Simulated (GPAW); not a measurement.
Crystal: C.

```
C
1.0
     4.25517    0.00000    0.00000
     0.00000    4.25517    0.00000
     0.00000    0.00000    1.28229
C
1
Direct
  0.50000 0.50000 0.50000
```

The cell was built by a generator and needn't be a form met in nature.

| Property | Result |
| --- | --- |
| Program | GPAW 26.7.0 |
| Task | relaxation of cell and atoms |
| Functional | PBE |
| Dispersion | D3 |
| Potentials or basis | GPAW PAW data sets (gpaw-data 1.2.1) |
| Cutoff | 800 eV |
| Basis | pw |
| k mesh | 6 × 6 × 20 |
| Occupations | fermi-dirac, width 0.05 eV |
| Spin | no spin polarisation |

At the start: pressure -0.3 GPa; volume 23.22 Å³/atom.

Question: How do energy, volume and symmetry change on relaxing?

Answer: Over 8 steps the energy falls by 61.1 meV/atom and the volume is 14.05 Å³/atom (-39.5 %); space group P4/mmm (No. 123, to 0.05 Å).

The path:
| step | energy change (eV) | largest force (eV/Å) | pressure (GPa) | volume (Å³) |
| --- | --- | --- | --- | --- |
| 1 | 0.0000 | 0.0000 | -0.28 | 23.22 |
| 2 | -0.0008 | 0.0000 | -1.07 | 23.18 |
| 3 | -0.0023 | 0.0000 | -1.35 | 22.92 |
| 4 | -0.0338 | 0.0000 | -9.00 | 15.64 |
| 5 | -0.0449 | 0.0000 | -7.57 | 14.55 |
| 6 | -0.0365 | 0.0000 | 7.53 | 15.03 |
| 7 | -0.0604 | 0.0000 | -0.10 | 13.78 |
| 8 | -0.0611 | 0.0000 | -0.13 | 14.05 |

Final structure:
```
CELL_PARAMETERS angstrom
3.30908 0.00000 0.00000
0.00000 3.30908 0.00000
0.00000 0.00000 1.28284
ATOMIC_POSITIONS crystal
C 0.50000 0.50000 0.50000
```

Caveat: the real-space grid changes only in steps as the cell moves; the volume moved by over 15 % at a fixed basis, so the end points are rough; pairwise dispersion overbinds metals, which lowers pressure and volume.

Timing: the PBE+D3 cell relaxation behind this took 2.2 min (wall time) on one thread of Intel Xeon Platinum 8488C (Sapphire Rapids). The host was shared with other jobs, which can slow a run.
